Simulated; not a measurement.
## Dy$_{3}$AlC: relaxed-ion elastic tensor

These are results of DFT PBE, scalar-relativistic, plane waves, PAW, and for the lanthanide a 4f-in-core norm-conserving potential, not measurements. Cutoff 630 eV, 6×6×6 k-points (Γ-centred), Gaussian smearing of 0.10 eV. No spin polarisation.

The cell, relaxed at this level:
```
Dy Al C
1.0
     4.87474    0.00000    0.00000
     0.00000    4.87474    0.00000
     0.00000    0.00000    4.87474
Dy Al C
3 1 1
Direct
  0.50000 0.00000 0.00000
  0.00000 0.50000 0.00000
  0.00000 0.00000 0.50000
  0.50000 0.50000 0.50000
  0.00000 0.00000 0.00000
```

It was reached by relaxing an invented guess, and it needn't be the stable form of this composition. In a metal, frequencies and elastic constants depend on the k mesh and the smearing, soft modes and shear constants most.

(1) Give the relaxed-ion elastic constants (GPa, Voigt order xx yy zz yz xz xy, on the Cartesian axes of the cell above).

(2) Is the crystal stable against homogeneous strain?

(3) And the moduli of a polycrystal (Hill averages)?

## Answers

(1)
C11 = 161.8, C12 = 36.4, C13 = 36.4, C22 = 161.8, C23 = 36.4, C33 = 161.8, C44 = 59.0, C55 = 59.0, C66 = 59.0 GPa; the others vanish.

(2) Yes: the least eigenvalue of the tensor is 59.0 GPa.

(3) B = 78 GPa, G = 60 GPa, E = 144 GPa, ν = 0.19.

The lanthanide is trivalent by construction, without f bands, f moments or other valences.

Timing: the PBE elastic-constant run behind this (5 atoms in its input) took 2 min of wall time on one thread of Intel Xeon at 2.5 GHz (Skylake/Cascade Lake), with a peak memory of 0.57 GiB. Command: `dft run input.yaml --threads 1 --pin off --max-ram 2816MiB --backend cpu --events-out ev --progress --plain --runs-dir out`. The host was shared, and the program was a development build.
